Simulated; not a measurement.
## ZnInF6: input and output

The input, for the program (plane waves, PAW):

```yaml
crystal:
  lattice:
    - [5.163552, -0.199717, 0.043042]
    - [-2.754736, 4.746902, -0.095001]
    - [-2.601468, 1.57404, 4.715953]
  atoms:
    - { symbol: Zn, position: [0.483255, 0.537835, 0.485597] }
    - { symbol: F, position: [0.436009, 0.971388, 0.244145] }
    - { symbol: F, position: [0.074231, 0.228168, 0.28409] }
    - { symbol: F, position: [0.761152, 0.530145, 0.256695] }
    - { symbol: F, position: [0.531556, 0.983485, 0.742405] }
    - { symbol: F, position: [0.96514, 0.795254, 0.755901] }
    - { symbol: F, position: [0.210867, 0.43267, 0.768163] }
    - { symbol: In, position: [0.043981, 0.982989, 0.024065] }
kpoints:
  mp_grid: { grid: [4, 4, 4], shift: [0.5, 0.5, 0.5] }
magnetization:
  spin_polarized: false
scf:
  occupations: { method: fermi_dirac, width: 0.0294 }
  lower_state_search: "off"
  max_iter: 200
hamiltonian:
  pseudopotentials: { kind: paw }
  xc: r2scan
basis:
  ecutwfc: 500
  fft_grid_basis: typed
output:
  forces: true
  stress: true
  eigenvalues: true
  bader: true
  populations: true
  elf: true
  write_potential: true
  volumetric_format: npy
  dos:
    e_range: [-12, 8]
    de: 0.05
    projected: { site_lists: { F: [F], In: [In], Zn: [Zn] } }
checkpoint:
  read: saved_state
```

The saved state is an earlier solution for the same cell, perhaps on another mesh. 

Parts of the output:

```
Pseudopotentials: kind: paw
Pseudopotential: Zn, paw, valence charge 12, recommended cutoff 500 eV (meta_gga), Zn.paw
Pseudopotential: F, paw, valence charge 7, recommended cutoff 500 eV (meta_gga), F.paw
Pseudopotential: In, paw, valence charge 13, recommended cutoff 500 eV (meta_gga), In.paw
Functional definition: r2SCAN
  exchange = r2scan_x(k0 = k0, k1 = k1, a1 = a1)
  correlation = r2scan_c
Crystal: 8 atoms, lattice volume = 114.065 Å³
Basis set: ecut = 500 eV, 2905 PW (Γ), exchange–correlation on 160×180×180 points (64 copies of the dense FFT grid, shifted against one another)
Bands: 42, of which v1, the nominal top of the filled ones, is band 34 counted from 1 (33 counted from 0)
Symmetry: 1 space group operations
Space group: P1 (ITA 1), of the structure as read, at distance tolerance 4.8e-5 Å
k-points: 32 of 64 (time reversal used)
Initial density: read from a saved state, or passed on in memory by an earlier SCF of this step, an earlier step, the calling program or the single point that the run made first
Functional: x = r2scan, c = r2scan; τ floored in thin density (d = 2e-4 eV/Å³)
SCF iter   1: F=-13793.5829 eV  Δρ=3.75e-3  dr2=1.88e-3  dr2_τ=4.60e-3
SCF iter   2: F=-13793.5848 eV  Δρ=1.19e-3  dr2=5.84e-4  dr2_τ=4.29e-5
SCF iter   3: F=-13793.5850 eV  Δρ=7.74e-4  dr2=2.39e-4  dr2_τ=1.11e-5
SCF iter   4: F=-13793.5850 eV  Δρ=3.08e-4  dr2=1.04e-4  dr2_τ=5.44e-6
SCF iter   5: F=-13793.5850 eV  Δρ=2.05e-4  dr2=4.24e-5  dr2_τ=1.87e-6
SCF iter   6: F=-13793.5851 eV  Δρ=1.35e-4  dr2=1.27e-5  dr2_τ=5.08e-7
SCF iter   7: F=-13793.5852 eV  Δρ=5.87e-5  dr2=4.24e-6  dr2_τ=1.80e-7
SCF iter   8: F=-13793.5852 eV  Δρ=4.15e-5  dr2=2.11e-6  dr2_τ=6.05e-8
SCF iter   9: F=-13793.5852 eV  Δρ=3.33e-5  dr2=1.40e-6  dr2_τ=3.56e-8
SCF iter  10: F=-13793.5852 eV  Δρ=2.11e-5  dr2=4.67e-7  dr2_τ=1.67e-8
SCF iter  11: F=-13793.5852 eV  Δρ=1.51e-5  dr2=2.85e-7  dr2_τ=9.19e-9
SCF iter  12: F=-13793.5852 eV  Δρ=7.39e-6  dr2=5.93e-8  dr2_τ=2.43e-9
Free energy (F): -13793.5852 eV
Harris-Foulkes:  -13793.5852 eV  (|F-HF|=4.95e-8)
Internal energy: -13793.5320 eV  (E = F + TS)
E sigma→0 (E₀):  -13793.5586 eV
Entropy (-TS):   -0.0531 eV (-6.641 meV/atom)
Fermi energy:    0.4122 eV
--- Per-component energies (eV) ---
  E_band       = -419.9291
  E_kinetic    = 1607.8443
  E_local      = -6679.2381  (includes V_loc(G=0)·N_el)
  E_nonlocal   = 1437.9793
  E_hartree    = 2578.5553
  E_xc         = -787.7751
  E_vxc        = -840.6400  (∫ρ·V_xc dr)
  E_paw        = -7267.3293  (= ΣΔE_a)
  E_vpaw       = -1164.0798  (= ΣTr[D̂ρ^β])
  E_aug_tail   = 0.0062  (compensation charges beyond the density's cutoff)
  E_vtau       = 61.0891  (kinetic-family band-sum trace: ∫τ·v_τ [+ j·A + Jᵃ·Aᵃ] dr)
  E_ewald      = -4684.1692
  E_core_change = 0.5946  (= ΣΔE_core)
  E_smearing   = -0.0531  (= −TS)
--- Forces (eV/Å), atoms counted from 1 ---
  atom   1  Zn    -0.0756    -0.1003    -0.1948
  atom   2  F      3.8795    -0.8467     2.9845
  atom   3  F      1.1236     0.5418     0.0008
  atom   4  F     -0.8910     1.4378     0.0692
  atom   5  F      0.7836     0.8178     0.7116
  atom   6  F     -0.3891    -1.7952    -1.3777
  atom   7  F      1.0785    -0.5558    -0.4599
  atom   8  In    -5.5094     0.5007    -1.7338
--- Stress (GPa, compression-positive) ---
       -3.5895      -0.3781       4.3964
       -0.3782     -12.0429      -0.2489
        4.3964      -0.2489      -2.7504
  P = ⅓ Tr σ = -6.1276 GPa (-61.276 kbar)
--- Löwdin populations: 8 sites ---
  site symbol       q [e]
     0     Zn     10.4045
     1      F      7.5256
     2      F      7.5272
     3      F      7.4817
     4      F      7.3650
     5      F      7.5074
     6      F      7.4762
     7     In     11.4800
  spilling = 0.0035 (of n_electrons = 67.0000)
--- Bader charges: 8 sites ---
  site symbol  charge [e]  shift [e]
     0     Zn      1.5306     0.0017
     1      F     -0.6927     0.0042
     2      F     -0.6485     0.0011
     3      F     -0.6230     0.0002
     4      F     -0.4811     0.0002
     5      F     -0.6613     0.0017
     6      F     -0.6178     0.0005
     7     In      2.1937     0.0054
```

Origin: a cell with some sites substituted, so it need not be a known compound. Caveats: many states at the Fermi level without spin polarisation, so a magnetic state may lie lower; the k mesh is coarse if the cell is a metal; atoms or cell far from equilibrium.

Cost: the run behind this (8 atoms in its input) took 1.9 min (wall time) on 2 threads (processor not recorded). The program was a development build.
